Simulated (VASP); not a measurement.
# Hf₅B₁₂: saddle point by the improved dimer method

Hf₅B₁₂, defect, 17 atoms in the cell. PBE, improved dimer method; PAW potentials Hf_pv, B (PBE set).

Path: a Hf atom hops into a neighbouring Hf vacancy; Atoms free in the vibrations (from 0): 0, 5, 8, 11, 14.

## Input

INCAR.step1:
```
  PREC = Accurate
  ENCUT = 350
  EDIFF = 1E-7
  ISMEAR = 1
  SIGMA = 0.1
  LREAL = False
  LASPH = True
  NELM = 100
  ALGO = Normal
  LWAVE = False
  LCHARG = False
  ISYM = 0
  KPAR = 8
  IBRION = 2
  NSW = 100
  ISIF = 2
  EDIFFG = -0.005
  POTIM = 0.5
```

INCAR.step2, as INCAR.step1 but for:
```
- EDIFF = 1E-7
- EDIFFG = -0.005
+ EDIFF = 1E-6
+ EDIFFG = -0.02
```

INCAR.step3, as INCAR.step2 but for:
```
- IBRION = 2
- NSW = 100
- ISIF = 2
- POTIM = 0.5
+ IBRION = 44
+ NSW = 600
```

INCAR.step4, as INCAR.step3 but for:
```
- EDIFF = 1E-6
- IBRION = 44
- NSW = 600
- EDIFFG = -0.02
+ EDIFF = 1E-7
+ IBRION = 5
+ NFREE = 2
+ POTIM = 0.015
+ NSW = 1
```

KPOINTS:
```
k-points
0
Gamma
  3 2 5
```

POSCAR.step1:
```
Hf5B12
1.0
    6.2800000000      0.0000000000      0.0000000000
   -4.7100000000      8.1579593037      0.0000000000
    0.0000000000      0.0000000000      3.4800000000
Hf B
5 12
Direct
    0.0000000000      0.3333333333      0.0000000000
    0.0000000000      0.6666666667      0.0000000000
    0.5000000000      0.0000000000      0.0000000000
    0.5000000000      0.3333333333      0.0000000000
    0.5000000000      0.6666666667      0.0000000000
    0.3333333333      0.1111111111      0.5000000000
    0.3333333333      0.4444444444      0.5000000000
    0.3333333334      0.7777777778      0.5000000000
    0.8333333333      0.1111111111      0.5000000000
    0.8333333333      0.4444444444      0.5000000000
    0.8333333333      0.7777777778      0.5000000000
    0.1666666666      0.2222222222      0.5000000000
    0.1666666666      0.5555555556      0.5000000000
    0.1666666666      0.8888888889      0.5000000000
    0.6666666666      0.2222222222      0.5000000000
    0.6666666666      0.5555555556      0.5000000000
    0.6666666666      0.8888888889      0.5000000000
```

POSCAR.step2:
```
Hf5B12
1.0
    6.2800000000      0.0000000000      0.0000000000
   -4.7100000000      8.1579593037      0.0000000000
    0.0000000000      0.0000000000      3.4800000000
Hf B
5 12
Direct
    0.0000000000      0.0000000000      0.0000000000
    0.0000000000      0.6666666667      0.0000000000
    0.5000000000      0.0000000000      0.0000000000
    0.5000000000      0.3333333333      0.0000000000
    0.5000000000      0.6666666667      0.0000000000
    0.3333333333      0.1111111111      0.5000000000
    0.3333333333      0.4444444444      0.5000000000
    0.3333333334      0.7777777778      0.5000000000
    0.8333333333      0.1111111111      0.5000000000
    0.8333333333      0.4444444444      0.5000000000
    0.8333333333      0.7777777778      0.5000000000
    0.1666666666      0.2222222222      0.5000000000
    0.1666666666      0.5555555556      0.5000000000
    0.1666666666      0.8888888889      0.5000000000
    0.6666666666      0.2222222222      0.5000000000
    0.6666666666      0.5555555556      0.5000000000
    0.6666666666      0.8888888889      0.5000000000
```

POSCAR.step3:
```
Hf5B12                                  
1.0
    6.2800000000      0.0000000000      0.0000000000
   -4.7100000000      8.1579593037      0.0000000000
    0.0000000000      0.0000000000      3.4800000000
Hf B
5 12
Direct
    0.0029366710      0.1706955072      0.0018150464
    0.9966513276      0.6743968757      0.9990910701
    0.4828790086      0.0073711732     -0.0054836757
    0.5216363641      0.3458854134      0.9983556986
    0.4967256160      0.6731701414     -0.0060385833
    0.3345680216      0.1198322508      0.4981344450
    0.3381698237      0.4563868433      0.5001660993
    0.3380305829      0.7890743455      0.4965546019
    0.8136279583      0.1169023233      0.5110522340
    0.8338236401      0.4535041426      0.5061747649
    0.8320515471      0.7895535542      0.5048631786
    0.1892362323      0.2380321936      0.5042661730
    0.1573196404      0.5654235698      0.4946099542
    0.1600292877      0.8997859553      0.5034854393
    0.6619861856      0.2320229133      0.5005853570
    0.6702352785      0.5688486514      0.5046732277
    0.6670262686      0.8990653184      0.4992405971

    0.4795468182     -0.8404391217     -0.0000000233
   -0.0111644241      0.0291770929      0.0000000265
   -0.0214889820      0.0697583891      0.0000000020
   -0.0212808288      0.0698439713      0.0000000132
   -0.0509066572      0.0226500256     -0.0000000419
   -0.0288427398      0.0664928358      0.0000000174
   -0.0351412113      0.0472487322     -0.0000000031
   -0.0300551349      0.0487439625     -0.0000000062
   -0.0366794290      0.0756838610     -0.0000000079
   -0.0257724653      0.0483942354      0.0000000074
   -0.0311180523      0.0375511199     -0.0000000023
   -0.0367950407      0.0760637871     -0.0000000003
   -0.0312255267      0.0380777421     -0.0000000060
   -0.0257624533      0.0487340868      0.0000000069
   -0.0285263434      0.0661928103      0.0000000205
   -0.0301267114      0.0484972791      0.0000000022
   -0.0346608181      0.0473291907     -0.0000000051
```

POSCAR.step4:
```
Hf5B12
1.0
    6.2800000000      0.0000000000      0.0000000000
   -4.7100000000      8.1579593037      0.0000000000
    0.0000000000      0.0000000000      3.4800000000
Hf B
5 12
Selective dynamics
Direct
    0.9998338081      0.1766352576      0.0008933510  T T T
    0.9998197172      0.6764679524      0.0006151056  F F F
    0.4598089808      0.0003648403      0.0006917940  F F F
    0.5398484568      0.3525407858      0.0007144088  F F F
    0.4998336644      0.6764615458      0.0005660500  F F F
    0.3284609390      0.1219580651      0.5006732244  T T T
    0.3409184921      0.4592878714      0.5005517187  F F F
    0.3241725527      0.7836635677      0.5005882224  F F F
    0.7518639831      0.0909839025      0.5009253743  T T T
    0.8476121163      0.4581694435      0.5006897054  F F F
    0.8313767659      0.7878867502      0.5006113753  F F F
    0.2478021480      0.2619302121      0.5009412607  T T T
    0.1682531846      0.5650336450      0.5005512351  F F F
    0.1520167454      0.8947510286      0.5006798963  F F F
    0.6711181908      0.2309328305      0.5007046749  T T T
    0.6754727397      0.5692500721      0.5006179984  F F F
    0.6587209691      0.8936334020      0.5005302328  F F F
```

POSCAR.step5:
```
Hf5B12
1.0
    6.2800000000      0.0000000000      0.0000000000
   -4.7100000000      8.1579593037      0.0000000000
    0.0000000000      0.0000000000      3.4800000000
Hf B
5 12
Selective dynamics
Direct
    0.0014098819      0.3288839825      0.0000000077  T T T
    0.9985901182      0.6711160187      0.9999999935  F F F
    0.5000000019      0.0000000017      0.0000000014  F F F
    0.4910312765      0.3276197098      0.9999999928  F F F
    0.5089687218      0.6723802872      0.0000000084  F F F
    0.3297744435      0.1085000863      0.4999999943  T T T
    0.3332690016      0.4443066325      0.5000000007  F F F
    0.3341298935      0.7795517593      0.5000000019  F F F
    0.8342196559      0.1087946023      0.5000000025  T T T
    0.8331719498      0.4441557632      0.4999999973  F F F
    0.8375463734      0.7833948342      0.5000000017  F F F
    0.1624536273      0.2166051666      0.4999999984  T T T
    0.1668280487      0.5558442356      0.5000000024  F F F
    0.1657803461      0.8912053992      0.4999999963  F F F
    0.6658701053      0.2204482406      0.4999999987  T T T
    0.6667309968      0.5556933668      0.4999999982  F F F
    0.6702255570      0.8914999135      0.5000000039  F F F
```

Commands (each step's output is kept before the next begins):
```
cat potpaw_PBE.64/Hf_pv/POTCAR potpaw_PBE.64/B/POTCAR > POTCAR
cp INCAR.step1 INCAR
cp POSCAR.step1 POSCAR
mpirun -np 8 vasp_std > vasp.out
cp INCAR.step2 INCAR
cp POSCAR.step2 POSCAR
mpirun -np 8 vasp_std > vasp.out
# the block under the positions in POSCAR is the starting axis: the straight line between the two relaxed ends
cp INCAR.step3 INCAR
cp POSCAR.step3 POSCAR
mpirun -np 8 vasp_std > vasp.out
# POSCAR: the saddle point
cp INCAR.step4 INCAR
cp POSCAR.step4 POSCAR
mpirun -np 8 vasp_std > vasp.out
# POSCAR: the relaxed minimum
cp POSCAR.step5 POSCAR
mpirun -np 8 vasp_std > vasp.out
```

## Result

- Barrier (eV): 5.392
- Barrier with zero-point energies (eV): 5.427
- Imaginary frequency (cm⁻¹): 80
- Imaginary modes at the saddle: 1
- Attempt frequency (THz): 2.6
- Force evaluations of the dimer: 69
- Largest force left (eV/Å): 0.0085

Vibrations (cm⁻¹; a negative value is imaginary):

| Mode | Minimum | Saddle |
|---|---|---|
| 1 | 781 | 1035 |
| 2 | 776 | 1026 |
| 3 | 701 | 714 |
| 4 | 681 | 694 |
| 5 | 668 | 683 |
| 6 | 565 | 676 |
| 7 | 555 | 614 |
| 8 | 529 | 576 |
| 9 | 513 | 548 |
| 10 | 487 | 458 |
| 11 | 410 | 432 |
| 12 | 394 | 376 |
| 13 | 168 | 161 |
| 14 | 147 | 95 |
| 15 | 147 | -80 |

Harmonic rate, classical:

| Temperature (K) | Jumps per second |
|---|---|
| 300 | 7e-79 |
| 600 | 1.4e-33 |
| 900 | 1.7e-18 |

The cell is HfB2 (18 atoms) with one Hf atom missing.

Limits: the cell holds 17 atoms, so the vacancy or interstitial meets its own images and the barrier isn't that of a lone defect; the attempt frequency counts five atoms alone, the hopping one and four around it, while all others are held.

VASP 6.6.1 took 856 s on 8 cores (AMD EPYC 9R45 (Zen 5)), a shared host.
